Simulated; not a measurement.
An input:

```yaml
crystal:
  lattice:
    - [3.1408734753, 0.0, 0.0]
    - [0.0, 3.1408734753, 0.0]
    - [0.0, 0.0, 3.1408734753]
  atoms:
    - { symbol: "Y", position: [0.0, 0.0, 0.0] }
hamiltonian:
  xc: lda
  pseudopotentials:
    kind: paw
    paw:
      "Y": "pseudopotentials/Y.paw"
basis:
  ecutwfc: 420
  fft_grid_basis: typed
kpoints:
  mp_grid: { grid: [11, 11, 11], shift: [0, 0, 0] }
magnetization:
  spin_polarized: false
scf:
  occupations: { method: fermi_dirac, width: 0.1 }
  lower_state_search: "off"
output:
  stress: true
```

and its output:

```
Warning: the record states the generating functional pbe (its physics header spells it `PBE`), which answers neither for hamiltonian.xc's functional nor for the lda family's — results may be inconsistent (PPs are generated against a specific XC)
Engine: dft, x86_64-unknown-linux-gnu
Pseudopotentials: kind: paw
Pseudopotential: Y, paw, valence charge 11, recommended cutoff 420 eV (normal) 
Functional definition: SPW92
  exchange = slater_x
  correlation = pw_c
Crystal: 1 atoms, lattice volume = 30.985 Å³
Basis set: ecut = 420 eV, 619 PW (Γ)
Bands: 10, of which v1, the nominal top of the filled ones, is band 6 counted from 1 (5 counted from 0)
Symmetry: 48 space group operations
Space group: Pm-3m (ITA 221), of the structure as read, at distance tolerance 3.1e-5 Å
k-points: 56 of 1331
Non-local potential: Y, projectors of the file, l = 0: 3, l = 1: 2, l = 2: 2, l = 3: 1
PAW form: soft (Blöchl's): semilocal exchange-correlation on the pseudo side does not see the compensation charge
PAW frozen core: Y, regenerated for the run's functional, and the local potential with it (the file was generated under x = pbe(κ = 0.804, μ = 0.2195149727645171), c = pbe(β = 0.06672455060314922))
PAW one-centre angular grid: Y, 590 points (default); XC on 64 Gauss nodes
Initial density: superposition of atomic densities (neutral atoms: chi_scale 0, normalization atom), corrected by the library's trained network
Initial wavefunctions: pseudopotential atomic-orbital guess
Functional: x = slater, c = lda
SCF iter   1: F=—  HF=-3744.839082 eV  |F-HF|=—  |Δ(HF+E_count)|=         —  Δρ=8.81e-3  dr2=2.96e-2  ethr=1.77e-3  ⟨swp⟩=5.0  Hψ=3244  notcnv=0
SCF iter   2: F=—  HF=-3744.834271 eV  |F-HF|=—  |Δ(HF+E_count)|=   4.81e-3  Δρ=5.43e-3  dr2=1.29e-2  ethr=2.69e-4  ⟨swp⟩=1.0  Hψ=1008  notcnv=0
SCF iter   3: F=—  HF=-3744.830691 eV  |F-HF|=—  |Δ(HF+E_count)|=   3.58e-3  Δρ=5.37e-4  dr2=4.39e-5  ethr=1.17e-4  ⟨swp⟩=2.0  Hψ=657  notcnv=0
SCF iter   4: F=—  HF=-3744.830700 eV  |F-HF|=—  |Δ(HF+E_count)|=   8.28e-6  Δρ=1.26e-4  dr2=5.37e-6  ethr=3.99e-7  ⟨swp⟩=2.0  Hψ=858  notcnv=0
iter 5 did not close the SCF: its close was put off for the readings that it lacked (scf_convergence_deferred on its scf_iter line)
SCF iter   5: F=-3744.830697 eV  HF=-3744.830697 eV  |F-HF|=9.62e-9  |Δ(HF+E_count)|=   2.39e-6  Δρ=2.32e-5  dr2=5.45e-8  ethr=4.88e-8  ⟨swp⟩=2.5  Hψ=919  notcnv=0
SCF iter   6: F=-3744.830697 eV  HF=-3744.830697 eV  |F-HF|=1.75e-10  |Δ(HF+E_count)|=  2.65e-10  Δρ=1.53e-6  dr2=4.95e-10  ethr=4.95e-10  ⟨swp⟩=2.0  Hψ=1975  notcnv=0
SCF 1 converged in 6 iterations: F = -3744.830697 eV  dr2 = 4.95e-10
SCF converged after 6 iterations
Free energy (F): -3744.830697 eV
Harris-Foulkes:  -3744.830697 eV  (|F-HF|=1.75e-10)
Internal energy: -3744.757761 eV  (E = F + TS)
E sigma→0 (E₀):  -3744.794229 eV
Entropy (-TS):   -0.072937 eV (-72.937 meV/atom)
Fermi energy:    9.739567 eV
--- Per-component energies (eV) ---
  E_band       = -117.112999
  E_kinetic    = 307.383517
  E_local      = -624.274134  (includes V_loc(G=0)·N_el)
  E_nonlocal   = 54.973958
  E_hartree    = 200.178663
  E_xc         = -171.737988
  E_vxc        = -198.603718  (∫ρ·V_xc dr)
  E_paw        = -2724.635152  (= ΣΔE_a)
  E_vpaw       = -56.949490  (= ΣTr[D̂ρ^β])
  E_aug_tail   = 0.000001  (compensation charges beyond the density's cutoff)
  E_ewald      = -786.976211
  E_core_change = 0.329586  (= ΣΔE_core)
  E_smearing   = -0.072937  (= −TS)
  E_closure    = 0.000000  (closes the sum)
  Σ components = -3744.830697   (vs F -3744.830697, Δ=0.00e0)
--- Stress (GPa, compression-positive) ---
       -0.052703      -0.000000       0.000000
        0.000000      -0.052703       0.000000
        0.000000       0.000000      -0.052703
  P = ⅓ Tr σ = -0.0527 GPa (-0.527 kbar)
```

Time and hardware: the run behind this took 0.39 s of wall time on 2 threads of AMD EPYC 9R45 (Zen 5). The host was shared, so the time is rough. The program was a development build.
